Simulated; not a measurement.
Method: DFT PBE, scalar-relativistic, plane waves, PAW. All cells share a 420 eV cutoff and Γ-centred k meshes spaced at most about 0.3 Å⁻¹ (about 0.25 or finer for metals, 2π included). No spin polarisation.

These are static total energies at zero pressure.

**Question.** Which of these relaxed structures of Ti₅SiMo is the lowest in energy?
A.

```
Ti Si Mo
1.0
     4.45332    0.00000    0.00000
     0.00000    4.45332    0.00000
     0.00000    0.00000    6.10874
Ti Si Mo
5 1 1
Direct
  0.00000 0.50000 0.25792
  0.00000 0.50000 0.74208
  0.50000 0.00000 0.25792
  0.50000 0.00000 0.74208
  0.00000 0.00000 0.00000
  0.00000 0.00000 0.50000
  0.50000 0.50000 0.00000
```

B.

```
Ti Si Mo
1.0
     4.46635    0.00000    0.00000
     0.00000    4.46635    0.00000
     0.00000    0.00000    6.10342
Ti Si Mo
5 1 1
Direct
  0.00000 0.50000 0.74237
  0.50000 0.00000 0.74237
  0.00000 0.50000 0.25763
  0.50000 0.00000 0.25763
  0.50000 0.50000 0.00000
  0.00000 0.00000 0.50000
  0.00000 0.00000 0.00000
```

C.

```
Ti Si Mo
1.0
     4.22522    0.00000    0.00000
     0.00000    4.22522    0.00000
     0.00000    0.00000    6.63720
Ti Si Mo
5 1 1
Cartesian
  0.0000 2.1126 1.7707
  0.0000 2.1126 4.8665
  2.1126 0.0000 1.7707
  2.1126 0.0000 4.8665
  0.0000 0.0000 0.0000
  2.1126 2.1126 0.0000
  0.0000 0.0000 3.3186
```

**Answer.** A. The next of these, C, lies 24 meV/atom higher. Forms: A P4/mmm; C P4/mmm; B P4/mmm. Counting Mo or Ti atoms around Si (for each partner element, those within 1.25 times its shortest distance or 1.15 times the sum of covalent radii, where it is the nearest in units of that sum or under 1.3; a plus sign parts groups by distance over the sum of covalent radii): A has Si 8+2; C has Si 12; B has Si 8+2. All come from invented guesses.

The k mesh leaves some 4 meV/atom of noise in the energy of each metallic cell. Cells relaxed within their symmetry can be saddle points. Some types were kept out of the candidates beforehand, so the set may lack a known form.
